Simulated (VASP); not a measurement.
Here is a VASP 6.6.1 calculation.

INCAR

```
SYSTEM = Ni
PREC = Accurate
ENCUT = 520
EDIFF = 1E-6
ISMEAR = -1
SIGMA = 0.1
LREAL = .FALSE.
LASPH = .TRUE.
NELM = 100
ALGO = Fast
ISIF = 2
LWAVE = .FALSE.
LCHARG = .FALSE.
GGA = RE
NBANDS = 22
```

File KPOINTS:

```
regular mesh
0
G
  12 12 17
  0 0 0
```

Contents of POSCAR:

```
Ni
1.0
    4.1256024009      0.0000000000      0.0000000000
   -2.0628012004      3.5728764851      0.0000000000
    0.0000000000      0.0000000000      2.4830855654
Ni
3
Direct
    0.0000000000      1.0000000000      0.0000000000
    0.3333333333      0.6666666667      0.5000000000
    0.6666666667      0.3333333333      0.5000000000
```

Potentials or basis: VASP PAW PBE potentials, release 64 (Ni).

Run with:

```bash
$ cat potpaw_PBE.64/Ni/POTCAR > POTCAR
$ mpirun -np 1 vasp_std > vasp.out
```

Q: Predict the band gap on the k mesh.

A: None (metal or under the smearing width).

Q: Predict the pressure.

A: -11.0 GPa.

Stress tensor (GPa, compression positive):
```
-11.06   0.00   0.00
  0.00 -11.06   0.00
  0.00   0.00 -10.78
```

Caveat: the PAW data sets were made with another functional, which shifts forces and pressure a little; the run has no spin polarisation. Spin polarisation is off, so any magnetic state and its effect on volume and gap are missing.

Run time: the revPBE single point behind this (3 atoms in its input) took 85 s of wall time on one MPI rank of Intel Xeon Platinum 8559C (Emerald Rapids). The host was shared with other jobs.
